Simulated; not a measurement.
Below is a relaxed structure of Hf3ZrSe8. The cell was found from a structure generator's guess, not taken from experiment.

Level of theory: DFT PBE, scalar-relativistic, plane waves, PAW. Cutoff 420 eV, Γ-centred mesh, Gaussian smearing, no spin polarisation.

```yaml
crystal:
  lattice:
    - [3.77930, 0.00000, 0.00000]
    - [-1.88965, 3.27297, 0.00000]
    - [0.00000, 0.00000, 28.01646]
  atoms:
    - { symbol: Zr, position: [0.00000, 0.00000, 0.50000] }
    - { symbol: Hf, position: [0.00000, 0.00000, 0.00000] }
    - { symbol: Hf, position: [0.00000, 0.00000, 0.25076] }
    - { symbol: Hf, position: [0.00000, 0.00000, 0.74924] }
    - { symbol: Se, position: [0.33333, 0.66667, 0.05615] }
    - { symbol: Se, position: [0.33333, 0.66667, 0.30691] }
    - { symbol: Se, position: [0.33333, 0.66667, 0.55683] }
    - { symbol: Se, position: [0.33333, 0.66667, 0.80539] }
    - { symbol: Se, position: [0.66667, 0.33333, 0.19461] }
    - { symbol: Se, position: [0.66667, 0.33333, 0.44317] }
    - { symbol: Se, position: [0.66667, 0.33333, 0.69309] }
    - { symbol: Se, position: [0.66667, 0.33333, 0.94385] }
```

The zero of energy is the elements' standard structures at the same level; no fitted shifts are applied.

Task: What space group does it have?

Result: P-3m1 (No. 164), with Zr and Hf ordered on cadmium iodide sites. Conventional cell: a = 3.779 Å, c = 28.016 Å. Zr has 6 Se at 2.70 Å; around Hf on a site of symmetry -3m lie 6 Se at 2.69 Å; Hf on a site of symmetry 3m is surrounded by 6 Se at 2.69 Å; Se on its first site is surrounded by 3 Hf at 2.69 Å; 3 more sites not described.

Task: What is its formation energy per atom?

Result: −1.346 eV/atom. A negative formation energy is needed for stability but isn't enough: competing phases decide.

Task: Is it a metal?

Result: No, the gap on the 12×12×2 mesh is 0.43 eV.

The last run used a 12×12×2 mesh (in the run's order of axes) for its 12-atom cell and Gaussian smearing of 0.02 eV. No dispersion correction is applied, so the spacing and binding between layers, chains or molecules are poorly described. Spin–orbit coupling, which can matter for Hf, is left out. Kohn–Sham gaps at this level usually fall short of measured ones. The reference form of Se is held partly by dispersion forces, which this level lacks. Symmetry constrained the relaxation, so the result can be a saddle point.

Wall time of the runs with 12 atoms in the input, where recorded: PBE single point, 2 s; PBE cell relaxation, 22 s. They ran on 4 threads of AMD EPYC 9R45 (Zen 5). Launch command: `dft run input.yaml --threads 4 --pin off --max-ram 8192MiB --backend cpu --events-out ev --progress --plain --runs-dir out`. The times give a sense of scale, and aren't a controlled comparison. The hosts were shared, and the program was a development build.
